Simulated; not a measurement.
# Hf3SiO8: the band gap up the ladder of functionals

One table from this session's results is given with a row withheld; the runs are named, their logs left out.

Program: an electronic-structure code. PAW datasets, plane waves. No spin polarisation and no zero-point or thermal motion; the cell was built from a prototype and may be hypothetical.

### The structure to begin with

The cell was relaxed beforehand with r2SCAN.

Space group Cm (No. 8), monoclinic; conventional cell a = 10.837 Å, b = 3.919 Å, c = 7.636 Å, β = 110.7°, 12.64 Å³ an atom. Around Hf lie 5 O at 2.01–2.07 Å; around Hf lie 6 O at 2.01–2.17 Å; around O lie 3 Hf at 2.02–2.10 Å; around O lie 1 Si at 1.75 Å and 1 Hf at 2.01 Å; around O lie 3 Hf at 2.01–2.08 Å.

The structure in full:

Space group Cm (No. 8). a = 10.837 Å, b = 3.919 Å, c = 7.636 Å, α = 90.00°, β = 110.67°, γ = 90.00°
```json
{"atom": "Hf", "site": "2a", "symmetry": "m", "x": "0.9783", "y": "0.0000", "z": "0.9868"}
{"atom": "Hf", "site": "2a", "symmetry": "m", "x": "0.7576", "y": "0.5000", "z": "0.3695"}
{"atom": "O", "site": "2a", "symmetry": "m", "x": "0.9643", "y": "0.5000", "z": "0.4759"}
{"atom": "O", "site": "2a", "symmetry": "m", "x": "0.7206", "y": "0.5000", "z": "0.0917"}
{"atom": "O", "site": "2a", "symmetry": "m", "x": "0.5524", "y": "0.5000", "z": "0.2681"}
{"atom": "O", "site": "2a", "symmetry": "m", "x": "0.8036", "y": "0.0000", "z": "0.4126"}
{"atom": "Hf", "site": "2a", "symmetry": "m", "x": "0.5112", "y": "0.5000", "z": "0.5084"}
{"atom": "Si", "site": "2a", "symmetry": "m", "x": "0.7408", "y": "0.5000", "z": "0.8742"}
{"atom": "O", "site": "2a", "symmetry": "m", "x": "0.9162", "y": "0.5000", "z": "0.9560"}
{"atom": "O", "site": "2a", "symmetry": "m", "x": "0.7177", "y": "0.5000", "z": "0.6293"}
{"atom": "O", "site": "2a", "symmetry": "m", "x": "0.5635", "y": "0.5000", "z": "0.7902"}
{"atom": "O", "site": "2a", "symmetry": "m", "x": "0.7737", "y": "0.0000", "z": "0.8873"}
```

Set-up of the first run:

File input.yaml:

```yaml
crystal:
  lattice:
    - [5.4177639387, -1.9593191009, 0.0779501205]
    - [5.4177639387, 1.9593191009, 0.0779501205]
    - [-2.7983257662, 0.0, 7.105208144]
  atoms:
    - { symbol: Hf, position: [-0.0217389269, -0.0217389269, -0.0131800402] }
    - { symbol: Hf, position: [0.2576044478, 0.2576044478, 0.3695028199] }
    - { symbol: O, position: [0.4643308254, 0.4643308254, 0.4758664062] }
    - { symbol: O, position: [0.2206478758, 0.2206478758, 0.0917280282] }
    - { symbol: O, position: [0.052422021, 0.052422021, 0.2680872194] }
    - { symbol: O, position: [0.8035580638, 0.8035580638, 0.4125857487] }
    - { symbol: Hf, position: [0.0112465857, 0.0112465857, 0.5083968584] }
    - { symbol: Si, position: [0.2408226388, 0.2408226388, 0.8741853549] }
    - { symbol: O, position: [0.4162477127, 0.4162477127, 0.9560495482] }
    - { symbol: O, position: [0.2177046537, 0.2177046537, 0.6293029659] }
    - { symbol: O, position: [0.0634513191, 0.0634513191, 0.7901987958] }
    - { symbol: O, position: [0.7737027829, 0.7737027829, 0.8872762946] }
kpoints:
  mp_grid: { grid: [8, 8, 4] }
  band_path:
    path:
      - [[0.0, 0.0, 0.0], [-0.2873444405419, 0.2873444405419, -2.224511668843e-18]]
      - [[-0.7126555594581, -0.2873444405419, 8.886306763357e-17], [-0.5, -0.5, 8.886306763357e-17], [0.0, 0.0, 0.0], [-0.5, -0.5, 0.5], [-0.7313638521165, -0.2686361478835, 0.5]]
      - [[-0.2686361478835, 0.2686361478835, 0.5], [-1.673614635349e-19, -1.673614635349e-19, 0.5], [0.0, 0.0, 0.0]]
      - [[-0.5, -2.653920525968e-17, 0.5], [0.0, 0.0, 0.0], [-0.5, -3.361842894953e-17, 2.676178558643e-17]]
    npoints: 10
hamiltonian:
  xc: pbe
scf:
  occupations: { method: fermi_dirac, width: 0.02 }
  n_extra_bands: 7
output:
  forces: true
  stress: true
  eigenvalues: true
  write_density: true
  write_potential: true
  elf: true
  volumetric_format: npy
```

Steps of the session up to this table: PBE bands along the symmetry lines; Single point with r2SCAN; HSE06; Single point with PBE+SOC; PBE0 at the same geometry.

One of the session's tables, all rows but one given; the rest of the session is left out.

| level | gap (eV) |
| --- | --- |
| PBE | 4.01 |
| r2SCAN | 4.54 |
| HSE06 | 5.68 |
| PBE+SOC | 4.01 |
| PBE0 | ? |

Q: Estimate the row for PBE0 from the others.

**Answer.** gap (eV): 6.45. In the column «gap (eV)» it is the highest.

Meshes: PBE 8×8×4, r2SCAN 8×8×4, HSE06 4×4×2, PBE+SOC 8×8×4, PBE0 4×4×2

What this shows: PBE+SOC gives the least gap, 4.01 eV, and PBE0 the largest, 6.45 eV. PBE reaches 71 % of the HSE06 value, and r2SCAN 80 %. PBE0 lies 0.77 eV above HSE06, which differs from it by screening the long-range exchange.

To keep in mind: Warnings in the runs' records: stress scf threshold loose, stress exchange threshold loose.

Cost: 5 timed runs behind this (inputs of 12 atoms) took 13 to 88 s of wall time each (median 24 s), on one NVIDIA H100 GPU, with 2 threads of AMD EPYC 7R13 (Zen 3). Of these: PBE band structure, 13 s; r2SCAN single point, 24 s; HSE06 single point, 80 s; PBE0 single point, 88 s. Each time covers all that its run computed. The hosts were shared, so the times are rough. The program was a development build.
